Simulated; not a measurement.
Structures of CsCo3: which is lowest?

Plane-wave DFT with scalar-relativistic PAW potentials, cutoff 420 eV, Γ-centred meshes chosen by cell and gap, Gaussian smearing with energies taken to zero width. Every cell was relaxed (cell and atoms) in a run of its own, within the symmetry of its start. Functional: PBE.

Relaxed structures (starts from databases or built by putting these elements on another compound's sites):
A. I4/mmm, 4 atoms in the computed cell, a = 4.257 Å, c = 7.010 Å; sites (symmetry × multiplicity) Cs 4/mmm × 2, Co -4m2 × 4 + 4/mmm × 2; start: built
B. P6_3/mmc, 8 atoms in the computed cell, a = 4.566 Å, c = 7.600 Å; sites (symmetry × multiplicity) Cs -6m2 × 2, Co -6m2 × 2 + 3m. × 4; start: built
C. Pm-3m, 4 atoms in the computed cell, a = 3.988 Å; sites (symmetry × multiplicity) Cs m-3m × 1, Co 4/mm.m × 3; start: built

Q: Rank them by energy. Could pressure change the order?

A:
| structure | group | E − E(lowest) (meV/atom) | V (Å³/atom) | gap on mesh (eV) |
| --- | --- | --- | --- | --- |
| A | I4/mmm | 0.0 | 15.88 | 0.00 |
| C | Pm-3m | 59 | 15.85 | 0.00 |
| B | P6_3/mmc | 339 | 17.16 | 0.00 |

A is lowest, 59 meV/atom under C. The two lowest differ in volume by under 3 %, too little for a first-order estimate of what pressure does to that pair (other pairs aren't weighed here); with rigid cells even 3 % in favour of the higher one would need about 20 GPa. Other structures may lie lower than all of these, and vibrations aren't counted.

Spin-orbit coupling is left out, which matters for the bands of heavy elements. Magnetic cells started from one order each; another order can shift an energy by tens of meV per atom.

Time and hardware: 3 timed runs behind this (PBE cell relaxation; inputs of 4 to 8 atoms) took 1.8 to 16 min of wall time each, on one thread of Arm Neoverse V2. Launch command: `dft run input.yaml --threads 1 --pin off --max-ram 2560MiB --backend cpu --events-out ev --progress --plain --runs-dir out`. The hosts were shared with other jobs. The program was a development build.
